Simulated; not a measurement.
Input, command and steps of a relaxation.

```yaml
crystal:
  lattice:
    - [-5.73537555, 3.8235837, 1.91179185]
    - [5.73537555, 3.8235837, -1.91179185]
    - [-1.91179185, -3.8235837, -5.73537555]
  atoms:
    - { symbol: Cu, position: [0.1507749049, 0.0462933712, 0.6996062003] }
    - { symbol: Cu, position: [0.2507914055, 0.7451986469, 0.4998928845] }
    - { symbol: Cu, position: [0.6511701275, 0.5556389044, 0.7044685341] }
    - { symbol: Cu, position: [0.3019602871, 0.1017596016, 0.3993215198] }
    - { symbol: Cu, position: [0.9960160457, 0.9962043375, 0.0015440212] }
    - { symbol: Ru, position: [0.0498574753, 0.3476189549, 0.8997923651] }
    - { symbol: Ru, position: [0.1001113896, 0.7007643726, 0.8026006037] }
    - { symbol: Ru, position: [0.5429752509, 0.8482610403, 0.8998728954] }
    - { symbol: Ru, position: [0.7504157862, 0.2462601007, 0.4984914647] }
    - { symbol: Ru, position: [0.9533638316, 0.651023084, 0.1025282056] }
    - { symbol: Ir, position: [0.5987440924, 0.2013550652, 0.8010794901] }
    - { symbol: Ir, position: [0.3517124422, 0.4474153319, 0.3010415446] }
    - { symbol: Ir, position: [0.4508513482, 0.1496220235, 0.0991216021] }
    - { symbol: Ir, position: [0.4997818136, 0.4991301722, 0.0018129032] }
    - { symbol: Ir, position: [0.9036408252, 0.3021965836, 0.1995897306] }
    - { symbol: Pt, position: [0.2021820322, 0.4041245111, 0.6050228019] }
    - { symbol: Pt, position: [0.6930365379, 0.901780087, 0.5972121542] }
    - { symbol: Pt, position: [0.4021666018, 0.7977304953, 0.1950183833] }
    - { symbol: Pt, position: [0.8019890569, 0.5982249869, 0.4011265301] }
    - { symbol: Pt, position: [0.8514453095, 0.9514025928, 0.3051550526] }
  symmetry: { detect: false }
basis:
  ecutwfc: 420
kpoints:
  mp_grid: { grid: [2, 2, 2], shift: [0.5, 0.5, 0.5] }
hamiltonian:
  xc: pbe
scf:
  occupations: { method: gaussian, width: 0.1 }
  lower_state_search: "off"
output:
  forces: true
  stress: true
  eigenvalues: true
relax:
  adjacent_minimum: "off"
  f_tol: 0.04
  max_steps: 50
  cell: { stress_tol: 0.3 }
```

```bash
dft run input.yaml --threads 4 --pin off --max-ram 9216MiB --backend cpu --events-out ev --progress --plain --runs-dir out
```

Level of theory: DFT PBE, scalar-relativistic, plane waves, PAW.

Of 6 frames 5 are shown, positions in Å and forces in eV/Å; the SCF threshold varies from step to step. Steps run on the plane waves of an earlier cell, with a Pulay correction in the pressure. The basis is chosen afresh for the last frame, the zero of the energies, and at times for earlier ones too; energy and pressure can step there, also at an unchanged geometry. Where two frames share a geometry here, they differ by under 2 meV/atom and 0.3 GPa.

```xyz
20
Lattice="-5.7354 3.8236 1.9118 5.7354 3.8236 -1.9118 -1.9118 -3.8236 -5.7354" Properties=species:S:1:pos:R:3:forces:R:3 pbc="T T T" step=1 free_energy_over_end_meV_per_atom=30.41 pressure_GPa=2.87
Cu   -1.9367   -1.9215   -3.8128   -0.0966    0.0483   -0.0081
Cu    1.8799    1.8969   -3.8123    0.5382    0.2888   -0.2750
Cu   -1.8947    1.9207   -3.8578   -0.2733   -0.0633    0.0552
Cu   -1.9116    0.0168   -1.9075   -0.0930   -0.0309   -0.1302
Cu   -0.0019    7.6115   -0.0092   -0.1094    0.1670    0.0634
Ru   -0.0124   -1.9206   -5.7299    1.0580   -0.2713   -0.6165
Ru    1.9106   -0.0066   -5.7515   -0.7247   -0.6533   -0.2141
Ru    0.0306    1.8788   -5.7448    0.4739    0.7366   -0.2047
Ru   -3.8445    1.9048   -1.8952    0.2790    0.2148   -1.0178
Ru   -1.9301    5.7425   -0.0100   -0.1976   -0.2558    0.9893
Ir   -3.8107   -0.0037   -3.8348   -0.6217    0.5478   -0.4114
Ir   -0.0266    1.9045   -1.9096    0.3738   -0.3961    0.8097
Ir   -1.9172    1.9170    0.0074    0.3789   -0.2977    0.3827
Ir   -0.0072    3.8125   -0.0092   -0.2466    0.0655    0.3695
Ir   -3.8311    3.8475    0.0051   -0.1001    0.5117    0.5643
Pt    0.0015    0.0049   -3.8561    0.1446   -0.0505    0.4678
Pt    0.0555    3.8144   -3.8243   -0.8714   -0.3435   -0.8522
Pt    1.8959    3.8422   -1.8747    1.1950   -1.0197   -0.3220
Pt   -1.9355    3.8201   -1.9111   -0.7110    0.0157   -0.6393
Pt   -0.0101    5.7266   -1.9413   -0.3958    0.7860    0.9894
20
Lattice="-5.7125 3.8744 1.9367 5.7369 3.9054 -1.9254 -1.9093 -3.9045 -5.7654" Properties=species:S:1:pos:R:3:forces:R:3 pbc="T T T" step=2 free_energy_over_end_meV_per_atom=5.71 pressure_GPa=-1.81
Cu   -1.9394   -1.9494   -3.8372    0.1426    0.0353    0.0984
Cu    1.9294    1.9661   -3.8687    0.2184    0.1625   -0.1195
Cu   -1.8887    1.9229   -3.8612    0.0508   -0.0735    0.1045
Cu   -1.9052    0.0084   -1.9250    0.0071    0.0647   -0.1497
Cu   -0.0050    7.7589    0.0357   -0.1587    0.0404   -0.0278
Ru    0.0728   -1.9764   -5.7954   -0.1390    0.2142    0.1600
Ru    1.8456   -0.0613   -5.8049   -0.0050   -0.0486    0.3060
Ru    0.0898    1.9480   -5.8021   -0.1179   -0.3017   -0.0286
Ru   -3.8265    1.9220   -1.9615    0.0321   -0.0249    0.0304
Ru   -1.9084    5.7940    0.0759    0.4212   -0.2963   -0.3329
Ir   -3.8442    0.0211   -3.8866    0.3865   -0.2497    0.2991
Ir    0.0206    1.9171   -1.8363   -0.1244    0.2073   -0.1178
Ir   -1.8790    1.9279    0.0333    0.0967    0.1578   -0.0924
Ir    0.0173    3.8820    0.0214   -0.2738    0.1781   -0.1552
Ir   -3.8194    3.9478    0.0547   -0.3373   -0.2067    0.0100
Pt    0.0375    0.0124   -3.8258   -0.1823   -0.0013   -0.1047
Pt   -0.0084    3.8531   -3.8948   -0.0140   -0.0025    0.3909
Pt    1.9943    3.8357   -1.9384   -0.6672    0.4362   -0.3069
Pt   -1.9907    3.8745   -1.9652    0.4580   -0.0250    0.2275
Pt   -0.0101    5.8670   -1.8490    0.2064   -0.2664   -0.1913
20
Lattice="-5.7164 3.8469 1.9243 5.7409 3.8827 -1.9224 -1.9133 -3.8723 -5.7454" Properties=species:S:1:pos:R:3:forces:R:3 pbc="T T T" step=3 free_energy_over_end_meV_per_atom=0.73 pressure_GPa=-0.09
Cu   -1.9272   -1.9332   -3.8208    0.0412    0.0174    0.0435
Cu    1.9464    1.9618   -3.8654    0.1582    0.0869   -0.0808
Cu   -1.8912    1.9144   -3.8473    0.0036   -0.0362    0.0662
Cu   -1.9021    0.0168   -1.9277   -0.0286    0.0236   -0.0686
Cu   -0.0159    7.7087    0.0248   -0.0933    0.0414   -0.0066
Ru    0.0624   -1.9476   -5.7735    0.0407    0.0568    0.0053
Ru    1.8426   -0.0568   -5.7761   -0.0474   -0.0040    0.0784
Ru    0.0804    1.9267   -5.7853   -0.0160   -0.0734   -0.0357
Ru   -3.8286    1.9155   -1.9618    0.0287    0.0194   -0.0035
Ru   -1.8985    5.7467    0.0535    0.0631   -0.1103   -0.0136
Ir   -3.8350    0.0110   -3.8591   -0.0087    0.0029    0.0216
Ir    0.0150    1.9193   -1.8405   -0.0280   -0.0338   -0.0654
Ir   -1.8771    1.9223    0.0319    0.0474   -0.0155   -0.0065
Ir    0.0009    3.8665    0.0116   -0.0636    0.1080   -0.0402
Ir   -3.8374    3.9114    0.0518   -0.0991   -0.0589    0.0772
Pt    0.0216    0.0186   -3.8199   -0.0213   -0.0160   -0.0428
Pt   -0.0102    3.8317   -3.8773   -0.0204   -0.0132    0.1313
Pt    1.9750    3.8299   -1.9488   -0.1679    0.1136   -0.0737
Pt   -1.9728    3.8497   -1.9523    0.0992   -0.0176    0.0571
Pt   -0.0009    5.8215   -1.8671    0.1122   -0.0912   -0.0433
20
Lattice="-5.7180 3.8467 1.9231 5.7428 3.8834 -1.9220 -1.9124 -3.8720 -5.7377" Properties=species:S:1:pos:R:3:forces:R:3 pbc="T T T" step=4 free_energy_over_end_meV_per_atom=0.15 pressure_GPa=0.13
Cu   -1.9178   -1.9304   -3.8138   -0.0003    0.0073    0.0179
Cu    1.9670    1.9700   -3.8702    0.0764    0.0275   -0.0311
Cu   -1.8922    1.9123   -3.8362    0.0050   -0.0136    0.0290
Cu   -1.9025    0.0197   -1.9324   -0.0179    0.0058   -0.0176
Cu   -0.0269    7.7101    0.0254   -0.0403    0.0185   -0.0066
Ru    0.0652   -1.9424   -5.7674    0.0208    0.0086   -0.0162
Ru    1.8400   -0.0568   -5.7643   -0.0221    0.0163    0.0019
Ru    0.0810    1.9222   -5.7783    0.0153   -0.0086   -0.0204
Ru   -3.8266    1.9187   -1.9601    0.0039    0.0212   -0.0131
Ru   -1.8972    5.7407    0.0521   -0.0204   -0.0168    0.0107
Ir   -3.8380    0.0106   -3.8510   -0.0219    0.0033   -0.0123
Ir    0.0151    1.9174   -1.8433   -0.0148   -0.0267   -0.0001
Ir   -1.8731    1.9212    0.0343    0.0130   -0.0130    0.0133
Ir   -0.0056    3.8744    0.0088   -0.0016    0.0177    0.0060
Ir   -3.8474    3.9064    0.0592   -0.0198   -0.0002    0.0407
Pt    0.0205    0.0188   -3.8181    0.0229   -0.0147   -0.0115
Pt   -0.0122    3.8299   -3.8673    0.0013   -0.0184   -0.0030
Pt    1.9686    3.8361   -1.9536    0.0109   -0.0083    0.0105
Pt   -1.9659    3.8475   -1.9432   -0.0270   -0.0110   -0.0055
Pt    0.0070    5.8167   -1.8700    0.0166    0.0050    0.0075
20
Lattice="-5.7190 3.8503 1.9229 5.7424 3.8850 -1.9222 -1.9119 -3.8739 -5.7380" Properties=species:S:1:pos:R:3:forces:R:3 pbc="T T T" step=6 free_energy_over_end_meV_per_atom=0.00 pressure_GPa=-0.04
Cu   -1.9141   -1.9294   -3.8114    0.0038    0.0023   -0.0100
Cu    1.9836    1.9763   -3.8780   -0.0087    0.0069    0.0086
Cu   -1.8906    1.9111   -3.8311   -0.0145   -0.0019   -0.0088
Cu   -1.9061    0.0224   -1.9378    0.0074   -0.0023    0.0060
Cu   -0.0379    7.7155    0.0260    0.0065    0.0061   -0.0055
Ru    0.0664   -1.9425   -5.7678   -0.0023    0.0067    0.0024
Ru    1.8385   -0.0559   -5.7650   -0.0091    0.0017    0.0142
Ru    0.0822    1.9225   -5.7798   -0.0028   -0.0076   -0.0037
Ru   -3.8285    1.9215   -1.9615    0.0029    0.0049   -0.0098
Ru   -1.9014    5.7425    0.0514    0.0104   -0.0087    0.0019
Ir   -3.8402    0.0120   -3.8536   -0.0070    0.0102    0.0066
Ir    0.0121    1.9173   -1.8438    0.0129   -0.0049    0.0017
Ir   -1.8716    1.9223    0.0359   -0.0073    0.0105   -0.0037
Ir   -0.0067    3.8799    0.0086   -0.0074   -0.0080    0.0102
Ir   -3.8542    3.9110    0.0659    0.0030   -0.0167   -0.0209
Pt    0.0245    0.0193   -3.8190    0.0035   -0.0001    0.0039
Pt   -0.0134    3.8290   -3.8688   -0.0029   -0.0052    0.0111
Pt    1.9677    3.8369   -1.9537    0.0032    0.0021   -0.0140
Pt   -1.9702    3.8480   -1.9433    0.0164    0.0035    0.0110
Pt    0.0076    5.8200   -1.8694   -0.0078    0.0004   -0.0012
```

The run took 76 s on 4 threads of Arm Neoverse V2, with other jobs on the host, peak memory 1.4 GiB.

The k mesh is coarse. Spin–orbit coupling is left out, which can shift energies with elements as heavy as these.